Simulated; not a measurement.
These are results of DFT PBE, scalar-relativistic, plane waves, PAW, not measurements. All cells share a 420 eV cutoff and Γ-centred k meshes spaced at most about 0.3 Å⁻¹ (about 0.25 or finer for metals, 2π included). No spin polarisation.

All energies are static (0 K, no zero-point motion).

**Question.** Order these relaxed structures of BeCdTe4 by energy, lowest first, with the energy over the lowest of them.
A. Space group P-6m2 (No. 187), hexagonal, a = 7.757 Å, c = 3.659 Å. Be is surrounded by 6 Te at 2.62 Å; around Cd lie 2 Cd at 3.66 Å; Te on a site of symmetry -6m2 is surrounded by 6 Te at 3.19 Å and 2 Te at 3.66 Å; Te on a site of symmetry mm2 has 2 Be at 2.62 Å and 4 Te at 3.19–3.24 Å.
B. Space group F-43m (No. 216), cubic, a = 9.021 Å. Be is surrounded by 12 Te at 3.74 Å and 4 Cd at 3.91 Å (long against the sum of covalent radii); Cd has 12 Te at 3.74 Å and 4 Be at 3.91 Å; Te is surrounded by 6 Te at 3.19 Å, 3 Cd at 3.74 Å and 3 Be at 3.74 Å.

**Answer.** A (0 meV/atom), B (460 meV/atom). Counting Te atoms around Be and Cd (those within 1.25 times the shortest such distance or 1.15 times the sum of covalent radii, 1.27 where that leaves under three; the shortest distance is added where it exceeds 1.18 times the sum of covalent radii): A has Be 6, Cd 15 from 4.3 Å; B has Be 12 from 3.7 Å, Cd 12 from 3.7 Å. Both come from invented guesses. The lowest form computed isn't among them: it has space group P-6m2 (No. 187), 27.0 Å³/atom and lies 201 meV/atom below the best shown. Even the lowest of the cells shown lies +0.29 eV/atom against the elements.

Spin–orbit coupling, which can matter for Te, is left out. Be atoms have no neighbour within bonding distance in F-43m, so such a cell has in effect fallen apart. Cells relaxed within their symmetry can be saddle points. Some candidate types were left out of the draw beforehand, so a known form may be missing.
